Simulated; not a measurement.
B₂SbAs, ordered on the zincblende lattice (P-4m2) with 4 atoms a cell, relaxed with r2SCAN in a plane-wave code. It is tetragonal, P-4m2 (No. 115); conventional cell a = 3.547 Å, c = 5.034 Å, 15.83 Å³ an atom. As is surrounded by 4 B at 2.12 Å; B is surrounded by 2 As at 2.12 Å and 2 Sb at 2.23 Å; Sb is surrounded by 4 B at 2.23 Å.

The axes x, y and z are those of this cell:
```
CELL_PARAMETERS angstrom
3.54706 0.00000 0.00000
0.00000 3.54706 0.00000
0.00000 0.00000 5.03423
ATOMIC_POSITIONS crystal
As 0.00000 0.00000 0.00000
B 0.00000 0.50000 0.76989
Sb 0.50000 0.50000 0.50000
B 0.50000 0.00000 0.23011
```

Unstrained: PBE gives an indirect gap of 0.824 eV, from Γ to Γ–Z (0.40 of the way from Γ); the least direct gap is 0.900 eV at Γ. With r2SCAN the valence top lies at Γ and the conduction bottom at Γ–Z (0.38 of the way from Γ), 0.949 eV higher; the smallest vertical gap, at Γ, is 1.011 eV. HSE06 gives an indirect gap of 1.386 eV, from Γ to Γ–Z (0.38 of the way from Γ); the least direct gap is 1.454 eV at Γ. Meshes: PBE 8×8×6, r2SCAN 8×8×6, HSE06 6×6×4. Strains are changes of length per length. After each strain the atoms were relaxed again with r2SCAN within the symmetry that the strain leaves, so tilts or polar shifts that break it weren't tested; points keep the names that they have in the unstrained zone. The cell comes from a prototype generator: it can be a known phase or a hypothetical one. Spin polarisation is off.

Q: Apply isotropic -5.19 % on every length. How far does the gap move, against the unstrained cell?

A: HSE06: the gap goes from 1.386 to 1.219 eV (-0.167 eV); the edges go from Γ → Γ–Z (0.38) to Γ → Γ–M (0.84); with HSE06 the top three valence levels at Γ, grouped 2+1 from the top over 128 meV, become 2+1 over 181 meV.

Q: Estimate what uniaxial -5.82 % along x, other directions held does to the gap.

A: r2SCAN: the gap goes from 0.949 to 0.233 eV (-0.716 eV); it turns from indirect (Γ → Γ–Z (0.38)) to direct (Γ); with r2SCAN the top three valence levels at Γ, grouped 2+1 from the top over 136 meV, become 1+1+1 over 852 meV. HSE06: the gap goes from 1.386 to 0.678 eV (-0.708 eV); it turns from indirect (Γ → Γ–Z (0.38)) to direct (Γ). The r2SCAN energy rises by 51.7 meV an atom.

Spin-orbit coupling is left out, which matters wherever the heavy atoms make up the band edges.

Where an edge lies off the special points, it is a point of the mesh or the k point where a search put PBE's edge or least direct gap, reused for the other functionals, whose own edges may lie a little apart.

The meshes of the hybrids are coarse, so their gaps aren't converged to the digits shown.

The splittings at Γ are without spin-orbit coupling, which regroups them where it is of like size or larger.

Wall time of the runs with 4 atoms in the input: PBE band structure, 8.2 s on 2 threads; PBE relaxation, 16 s on 2 threads; r2SCAN single point (2 runs), 12 to 21 s each on 2 to 4 threads; r2SCAN relaxation, 24 s on 2 threads; HSE06 single point (3 runs), 1.8 to 2.2 min each on 2 to 4 threads. The processor wasn't recorded. Launch command of the longest: `dft run input.yaml --threads 4 --pin off --max-ram 3686MiB --backend cpu --events-out ev --progress --plain --runs-dir out`. This isn't a like-for-like benchmark. The program was a development build.
